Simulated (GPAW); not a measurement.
**NbW in GPAW: convergence with bands over the usual count**

Input of the first run (bands over the usual count 0.72); the others differ in this setting and in those tied to it:

Contents of run.py:

```python
from ase.dft.bandgap import bandgap
from ase.io import read, write
from ase.units import GPa
from gpaw import GPAW, PW

atoms = read('POSCAR')

calc = GPAW(mode=PW(600),
            xc='RPBE',
            kpts={'size': (9, 9, 9), 'gamma': True},
            occupations={'name': 'fermi-dirac', 'width': 0.05},
            nbands=19,
            convergence={'density': 1e-05, 'energy': 1e-05},
            maxiter=100,
            txt='gpaw.txt')
atoms.calc = calc
energy = atoms.get_potential_energy()
forces = atoms.get_forces()
stress = atoms.get_stress()
calc.write('gs.gpw')
write('result.traj', atoms)
print(f'Energy: {energy:.6f} eV')
print('Forces (eV/A):')
print(forces.round(4))
print('Stress (GPa):', (stress / GPa).round(3))
print('Fermi level:', round(calc.get_fermi_level(), 4), 'eV')
print(f'Gap: {bandgap(calc)[0]:.4f} eV, direct: {bandgap(calc, direct=True)[0]:.4f} eV')
```

The input POSCAR:

```
NbW
1.0
    0.0000000000      2.6793400000      2.6793400000
    2.6793400000      0.0000000000      2.6793400000
    2.6793400000      2.6793400000      0.0000000000
Nb W
1 1
Direct
    0.0000000000      0.0000000000      0.0000000000
    0.5000000000      0.5000000000      0.5000000000
```

Potentials or basis: the program's PAW data sets (release 1.2.1) made for this functional, pw.

Launch:

```bash
$ OMP_NUM_THREADS=1 python run.py
```

The cell was built by a generator and needn't be a form met in nature.

Hardware: 1 thread of Intel(R) Xeon(R) Platinum 8375C CPU @ 2.90GHz (Ice Lake) (shared host).

| bands over the usual count | energy less the tightest run, at zero smearing (meV/atom) | SCF cycles | CPU time (s) | peak memory (GiB) |
| --- | --- | --- | --- | --- |
| 0.72 | 0.00 | 10 | 28 | 0.18 |
| 0.8 | 0.00 | 10 | 34 | 0.18 |
| 0.9 | 0.00 | 10 | 31 | 0.18 |
| 1 | 0.00 | 10 | 33 | 0.18 |
| 1.3 | 0.00 | 10 | 43 | 0.19 |
| 1.7 | 0.00 | 10 | 51 | 0.2 |
| 2.5 | 0.00 | 10 | 70 | 0.21 |

Against the tightest run, the energy stays within 1 meV/atom from 0.72 on. The tightest run that finished is the yardstick and may itself not be fully converged.

The run has no spin-orbit coupling, so splittings on W are missing.
